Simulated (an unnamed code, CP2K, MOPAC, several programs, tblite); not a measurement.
Energy against volume for ZnO, NiAs type, at fixed shape and fractional coordinates, computed by several methods (PBE and r2SCAN, where shown, with plane waves in the unnamed code); the cell shown is that of r2SCAN. With free coordinates or axes held, a curve is too stiff, and on another method's shape its minimum isn't the method's own volume. The symmetry is P6_3/mmc (No. 194, hexagonal); a = 2.977 Å, c = 5.126 Å in the conventional setting, 9.83 Å³ an atom. Around Zn lie 6 O at 2.14 Å; around O lie 6 Zn at 2.14 Å. Note: simulated data, non-magnetic, for a generated structure that need not be the stable one. Energies count from each curve's lowest point; fits are third-order Birch-Murnaghan.

```cif
data_structure
_symmetry_space_group_name_H-M 'P6_3/mmc'
_symmetry_Int_Tables_number 194
_cell_length_a 2.9769
_cell_length_b 2.9769
_cell_length_c 5.1256
_cell_angle_alpha 90.000
_cell_angle_beta 90.000
_cell_angle_gamma 120.000
_cell_volume 39.34
loop_
_atom_site_label
_atom_site_type_symbol
_atom_site_symmetry_multiplicity
_atom_site_Wyckoff_symbol
_atom_site_fract_x
_atom_site_fract_y
_atom_site_fract_z
_atom_site_occupancy
Zn1 Zn 2 a 0.00000 0.00000 0.00000 1
O1 O 2 c 0.33333 0.66667 0.25000 1
```

PBE/SZV (CP2K), on the shape of the cell shown:
```
V (Å³/atom)  E (meV/atom)
      8.654        344.62
      9.244        168.73
      9.834         63.13
     10.424         12.37
     11.014          0.00
```
The lowest point is an end point, so the minimum isn't bracketed.

light PBE (260 eV, its own mesh), on the shape of the cell shown:
```csv
V (Å³/atom),E (meV/atom)
9.047,55.60
9.441,28.52
9.834,1.38
10.227,0.00
10.621,57.83
11.014,57.45
```
The points scatter about a smooth fit, as a low cutoff and a light mesh can make them, so no fit is quoted.

PBE, on the shape of its own relaxed cell:
```tsv
V (Å³/atom)	E (meV/atom)
9.670	20.85
9.979	4.90
10.288	0.00
10.596	4.43
10.905	16.74
```
V₀ = 10.29 Å³ an atom and B₀ = 161 GPa.

PM7 (MOPAC), on the shape of the cell shown, as a cluster of 128 atoms at the zone centre:
```csv
V (Å³/atom),E (meV/atom)
8.654,1116.42
9.244,648.46
9.834,326.50
10.424,118.65
11.014,0.00
```
The lowest point is an end point, so the minimum isn't bracketed.

GFN2-xTB (tblite), on the shape of the cell shown, as a cluster of 128 atoms at the zone centre:
```tsv
V (Å³/atom)	E (meV/atom)
8.654	0.00
9.244	39.93
9.834	98.96
10.424	172.17
11.014	256.47
```
This method gives a far smaller gap than DFT in a full basis, or none.
The lowest point is an end point, so the minimum isn't bracketed.

Wall-clock times: PBE single point in the unnamed code (11 runs, 4 atoms), 0.45 to 1.3 s each on 2 threads. They ran on Arm Neoverse V1. The times give a sense of scale. The hosts were shared with other jobs. The unnamed code was a development build.
